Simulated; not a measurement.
Input file of a DFT run on RhSb with the program:

```yaml
crystal:
  lattice:
    - [0.0, 2.9521858295, 2.9521858295]
    - [2.9521858295, 0.0, 2.9521858295]
    - [2.9521858295, 2.9521858295, 0.0]
  atoms:
    - { symbol: Rh, position: [0.0, 0.0, 0.0] }
    - { symbol: Sb, position: [0.2161267936, 0.2838732064, 0.2838732064] }
basis:
  ecutwfc: 420
  ecutrho_ratio: 4
kpoints:
  mp_grid: { grid: [12, 12, 12] }
hamiltonian:
  xc: pbe
scf:
  occupations: { method: gaussian, width: 0.05 }
output:
  forces: true
  stress: true
  eigenvalues: true
```

Launched as:
```sh
dft run input.yaml --threads 2 --pin off --max-ram 2662MiB --backend cpu --events-out ev --progress --plain --runs-dir out
```

This is a trial structure; measured cells of the compound in the Crystallography Open Database are in space group Pnma.

Question: What will the run give?

Answer: Pressure 1.7 GPa, gap on the mesh zero (metallic), largest force component 1.971 eV/Å (PBE, scalar-relativistic).

The output:

```
Pseudopotentials: kind: paw
Pseudopotential: Rh, paw, valence charge 17, recommended cutoff 420 eV (normal), Rh.paw
Pseudopotential: Sb, paw, valence charge 15, recommended cutoff 420 eV (normal), Sb.paw
Crystal: 2 atoms, lattice volume = 51.459 Å³
Basis set: ecut = 420 eV, 965 PW (Γ), exchange–correlation on 60×60×60 points (8 copies of the dense FFT grid, shifted against one another)
Bands: 20, of which v1, the nominal top of the filled ones, is band 16 counted from 1 (15 counted from 0)
Symmetry: 4 space group operations
Space group: Imm2 (ITA 44), of the structure as read, at distance tolerance 3.7e-5 Å
k-points: 280 of 1728 (time reversal used)
Initial density: superposition of atomic densities (neutral atoms: chi_scale 0, normalization atom), corrected by the library's trained network
Initial wavefunctions: pseudopotential atomic-orbital guess
Functional: x = pbe(κ = 0.804, μ = 0.21951), c = pbe(β = 0.06672)
```

SCF trace (energy estimate counted from the last row):
| iteration | ΔE (eV) | density residual (eV) |
| --- | --- | --- |
| 1 | 1.1e-03 | 1.57e-3 |
| 2 | -1.9e-04 | 7.13e-4 |
| 3 | 5.0e-06 | 3.28e-5 |
| 4 | 1.0e-06 | 1.43e-6 |
| 5 | 0.000 | 1.21e-7 |
| 6 | 0.000 | 1.09e-8 |

```
SCF 1 converged in 6 iterations: F = -12887.170738 eV  dr2 = 1.09e-8
SCF converged after 6 iterations
Free energy (F): -12887.170738 eV
E sigma→0 (E₀):  -12887.169921 eV
Entropy (-TS):   -0.001633 eV (-0.817 meV/atom)
Fermi energy:    10.739006 eV
--- Forces (eV/Å), atoms counted from 1 ---
  atom   1  Rh     1.97081334     0.00000000     0.00000000
  atom   2  Sb    -1.97078075     0.00000000     0.00000000
--- Stress (GPa, compression-positive) ---
        0.139479       0.000000       0.000000
        0.000000       2.554423      -8.065534
        0.000000      -8.065534       2.554423
  P = ⅓ Tr σ = 1.7494 GPa (17.494 kbar)
```

It ran for 9.3 s on 2 threads of Arm Neoverse V2, on a shared host, peak memory 0.55 GiB.

Absolute energies hang on the potentials; compare differences alone.

Spin–orbit coupling, which matters for such heavy elements, is left out.
